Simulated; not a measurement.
**What a trial cell of Zr2PbO relaxes into**

Method: DFT PBE, scalar-relativistic, plane waves, PAW. Cutoff 420 eV, Gaussian smearing, Γ-centred meshes. Cell and atoms relax first on a coarse mesh and then on a finer one. In between, the cell is made exact in the group found at 0.06 Å. In metals the finer mesh still leaves noise of several meV/atom or more. The steps can't lower the symmetry of their start. No spin polarisation in the relaxation; trial moments died out in a coarse test.

A trial structure of Zr2PbO was built thus: random cell by space group and Wyckoff sites (P-3m1, No. 164). The dimensions are guesses.

```cif
data_structure
_symmetry_space_group_name_H-M 'P 1'
_symmetry_Int_Tables_number 1
_cell_length_a 4.5898
_cell_length_b 4.5898
_cell_length_c 4.0012
_cell_angle_alpha 90.000
_cell_angle_beta 90.000
_cell_angle_gamma 120.000
_cell_volume 73.00
loop_
_atom_site_label
_atom_site_type_symbol
_atom_site_fract_x
_atom_site_fract_y
_atom_site_fract_z
_atom_site_occupancy
Zr1 Zr 0.33333 0.66667 0.45402 1
Zr2 Zr 0.66667 0.33333 0.54598 1
Pb1 Pb 0.00000 0.00000 0.50000 1
O1 O 0.00000 0.00000 0.00000 1
```

Energies over the elements count from the elements' standard structures at the same level (O₂ as a molecule), with no fitted energy shifts.

Task: Which structure results?

Result: The symmetry stays P-3m1 (No. 164). The volume per atom grows by 0.9 %, from 18.2 to 18.4 Å³. The shortest distance goes from 2.00 Å (Pb–O) to 2.32 Å (Zr–O). The ratio c/a of the conventional cell changes by a factor of 2.65. The energy falls by about 3.0 eV/atom (the start's value is from the coarse mesh). The end is written in a standard setting, so origin, axes and order of atoms can differ from the start's. Conventional cell: a = 3.327 Å, c = 7.689 Å. Around Zr lie 3 O at 2.32 Å, 3 Pb at 3.19 Å and 9 Zr at 3.23–3.33 Å; Pb is surrounded by 6 Zr at 3.19 Å, 6 Pb at 3.33 Å and 2 O at 3.84 Å; O has 6 Zr at 2.32 Å, 6 O at 3.33 Å and 2 Pb at 3.84 Å.

```
Zr Pb O
1.0
     3.32659    0.00000    0.00000
    -1.66330    2.88091    0.00000
     0.00000    0.00000    7.68920
Zr Pb O
2 1 1
Cartesian
  0.0000 1.9206 1.2983
  1.6633 0.9603 6.3909
  0.0000 0.0000 3.8446
  0.0000 0.0000 0.0000
```

Task: Give its energy and gap.

Result: The formation energy is −1.15 eV/atom. The gap on the 18×18×8 mesh of the 4-atom cell is 0 eV (a metal).

The last run used Gaussian smearing of 0.10 eV. These runs have no spin–orbit coupling, which can matter for Pb. Symmetry constrained the relaxation, so the result can be a saddle point. Another cell of Zr2PbO relaxed alike, in P4/nmm, lies 106 meV/atom lower, so this cell isn't the stable form at this level.

Wall-clock times, where recorded: PBE single point (2 runs, 4 atoms), 7.1 to 25 s each; PBE cell relaxation (3 runs, 4 to 8 atoms), 3.4 to 17 min each. They ran on one thread of AMD EPYC (Zen 3). Launch command: `dft run input.yaml --threads 1 --pin off --max-ram 2560MiB --backend cpu --events-out ev --progress --plain --runs-dir out`. The times give a sense of scale, and aren't a controlled comparison. The hosts were shared, so the times are rough. The program was a development build.
